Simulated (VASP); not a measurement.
# Co: phonons at the zone centre

Co, P6_3/mmc (no. 194), 2 atoms in the cell. PBEsol, zone-centre phonons; PAW potentials Co (PBE set).

Geometry: relaxed with this functional.

## Input

INCAR:
```
  ADDGRID = False
  ALGO = Normal
  EDIFF = 1E-8
  ENCUT = 490
  GGA = PS
  IBRION = 6
  ISIF = 2
  ISMEAR = 1
  ISPIN = 2
  KPAR = 2
  LASPH = True
  LCHARG = False
  LMAXMIX = 4
  LORBIT = 11
  LREAL = False
  LWAVE = False
  MAGMOM = 2 2
  NELM = 120
  NFREE = 2
  NSW = 1
  POTIM = 0.015
  PREC = Accurate
  SIGMA = 0.2
```

KPOINTS:
```
Automatic mesh
0
Gamma
  18 18 10
  0 0 0
```

POSCAR:
```
Co
1.0
    2.4546691246      0.0000000000      0.0000000000
   -1.2273345623      2.1258058197      0.0000000000
    0.0000000000      0.0000000000      3.9608454895
Co
2
Direct
    0.6666666667      0.3333333333      0.7500000000
    0.3333333333      0.6666666667      0.2500000000
```

Commands:
```
cat potpaw_PBE.64/Co/POTCAR > POTCAR
mpirun -np 2 vasp_std > vasp.out
```

## Result

- Highest optical mode (cm⁻¹): 264
- Lowest optical mode (cm⁻¹, negative if imaginary): 162

Optical modes at the zone centre:

| cm⁻¹ |
|---|
| 162.3 |
| 162.3 |
| 264.0 |

Limits: the cell was relaxed beforehand at a higher cutoff and on a dense mesh; whether these settings would do for relaxing it wasn't tried.

VASP 6.6.1 took 381 s on 2 cores (AMD EPYC 9R45 (Zen 5)), a shared host.
